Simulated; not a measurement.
All numbers below come from DFT PBE, scalar-relativistic, plane waves, PAW. All cells share a 420 eV cutoff and Γ-centred k meshes spaced about 0.3 Å⁻¹ or finer (0.25 for metals, 2π included). No spin polarisation.

Temperature and zero-point effects are left out.

Compare these two cells of Ta3BN3, each relaxed at this level.

1.

```
Ta B N
1.0
     3.70664    0.00000    0.00000
     0.00000    4.26819    0.00000
     0.00000    0.00000    6.26415
Ta B N
3 1 3
Direct
  0.00000 0.00000 0.64165
  0.50000 0.00000 0.19232
  0.50000 0.50000 0.83761
  0.50000 0.00000 0.83257
  0.00000 0.50000 0.68985
  0.50000 0.50000 0.14844
  0.00000 0.00000 0.32422
```

2.

```
Ta B N
1.0
    -2.18362    2.18362    4.32845
     2.18362   -2.18362    4.32845
     2.18362    2.18362   -4.32845
Ta B N
3 1 3
Direct
  0.61453 0.11453 0.50000
  0.11453 0.61453 0.50000
  0.85958 0.85958 0.00000
  0.60185 0.60185 0.00000
  0.86071 0.36071 0.50000
  0.36071 0.86071 0.50000
  0.10876 0.10876 0.00000
```

Problem. Which form is favoured at zero pressure, and by what margin per atom?

Solution. Cell 2 is lower, by 86 meV/atom. Cell 1 has space group Pmm2 (No. 25), 14.2 Å³/atom and no gap on its mesh; cell 2 has space group I4mm (No. 107), 11.8 Å³/atom and no gap. Counting B or N atoms around Ta (for each partner element, those within 1.25 times its shortest distance or 1.15 times the sum of covalent radii, where it is the nearest in units of that sum or under 1.3), cell 1 has Ta 5 and cell 2 has Ta 6. The denser one is the lower, and pressure would at first widen the difference. Both come from trial cells of a structure search, whose lowest cell (Pm-3m, 11.8 Å³/atom) lies 81 meV/atom below the lower of the two.

Spin–orbit coupling, which can matter for Ta, is left out. Trial moments fell under 0.15 μB along the way in Pmm2 and I4mm; another start might hold them. With atoms moved at random, cell 2 came back. Cell 1 had no clear such test and can be a saddle point. Some types were kept out of the candidates beforehand, so the set may lack a known form.

Wall time of the runs with 7 atoms in the input, where recorded: PBE single point (4 runs), 37 to 49 s each; PBE cell relaxation (3 runs), 22 s to 5 min each. They ran on one thread of Arm Neoverse V1. Launch command: `dft run input.yaml --threads 1 --pin off --max-ram 2560MiB --backend cpu --events-out ev --progress --plain --runs-dir out`. The times give a sense of scale, and aren't a controlled comparison. The hosts were shared, so the times are rough. The program was a development build.
